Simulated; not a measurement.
Theory: DFT PBE, scalar-relativistic, plane waves, PAW. Settings: cutoff 420 eV, Γ-centred meshes spaced at most about 0.3 Å⁻¹, and about 0.25 Å⁻¹ or finer for metals (2π included), Gaussian smearing. No spin polarisation.

These are static total energies at zero pressure.

Two forms of Si5O2 were relaxed alike.

A.

```yaml
crystal:
  lattice:
    - [4.48527, 0.00000, 0.00000]
    - [0.00000, 4.48527, 0.00000]
    - [0.00000, 0.00000, 4.89870]
  atoms:
    - { symbol: Si, position: [0.00000, 0.50000, 0.50000] }
    - { symbol: Si, position: [0.50000, 0.00000, 0.50000] }
    - { symbol: Si, position: [0.00000, 0.50000, 0.00000] }
    - { symbol: Si, position: [0.50000, 0.00000, 0.00000] }
    - { symbol: Si, position: [0.00000, 0.00000, 0.00000] }
    - { symbol: O, position: [0.00000, 0.00000, 0.50000] }
    - { symbol: O, position: [0.50000, 0.50000, 0.00000] }
```

B.

```yaml
crystal:
  lattice:
    - [-2.97504, 2.97504, 2.42595]
    - [2.97504, -2.97504, 2.42595]
    - [2.97504, 2.97504, -2.42595]
  atoms:
    - { symbol: Si, position: [0.62782, 0.22173, 0.84956] }
    - { symbol: Si, position: [0.37218, 0.77827, 0.15044] }
    - { symbol: Si, position: [0.77827, 0.62782, 0.40609] }
    - { symbol: Si, position: [0.22173, 0.37218, 0.59391] }
    - { symbol: Si, position: [0.00000, 0.00000, 0.00000] }
    - { symbol: O, position: [0.25000, 0.75000, 0.50000] }
    - { symbol: O, position: [0.75000, 0.25000, 0.50000] }
```

Question: Which is lower in energy, and by how much?

Answer: B is lower, by 0.40 eV/atom. A has space group P4/mmm (No. 123), 14.1 Å³/atom and no gap on its mesh; B has space group I4/m (No. 87), 12.3 Å³/atom and no gap. Counting Si atoms around O (those within 1.25 times the shortest such distance or 1.15 times the sum of covalent radii; the shortest distance is added where it is long for a bond; a slash parts the counts of unlike sites), A has O 4 from 2.2 Å/4+2 from 2.2 Å and B has O 4. A holds Si–Si bonds in all directions (shortest 2.24 Å); in B the shortest Si–Si distance is 2.58 Å, near bonding range too. The denser one is the lower, and pressure would at first widen the difference. In A, Si on a site of symmetry mmm has 2 O at 2.24 Å and 2 Si at 2.45 Å; Si on a second site of symmetry mmm has 2 O at 2.24 Å, 2 Si at 2.24 Å and 2 Si at 2.45 Å; O on its first site is surrounded by 4 Si at 2.24 Å and 2 Si at 2.45 Å; 2 more sites not described. In B, Si on a site of symmetry m is surrounded by 2 O at 1.95 Å and 3 Si at 2.58 Å; around Si on a site of symmetry 4/m lie 4 Si at 2.58 Å; O is surrounded by 4 Si at 1.95 Å. Both come from invented guesses.

Cells relaxed within their symmetry can be saddle points.

B's advantage of 0.40 eV/atom probably comes from its Si–O contacts, which shorten from 2.24 Å in A to 1.95 Å. This strengthens the polar attraction and the overlap between O 2p and Si 3s/3p orbitals. The Si–Si contacts run the other way: the shortest in A is tighter than in elemental silicon, while those at 2.58 Å in B are stretched and weak. The gain at oxygen therefore seems to outweigh the loss in the silicon framework, although the total energies don't separate the two.

Even in B the Si–O distance is well beyond a normal single bond, and oxygen is shared among four silicon atoms instead of bridging a pair as in silica. Silicon-rich oxides are normally semiconducting networks of such bridges and Si–Si bonds, so the missing gap in both forms probably reflects the bonding imposed by these small, symmetric cells rather than the composition. The ordering doesn't show that B would resist separation into silicon and silica, the expected outcome for such a suboxide.
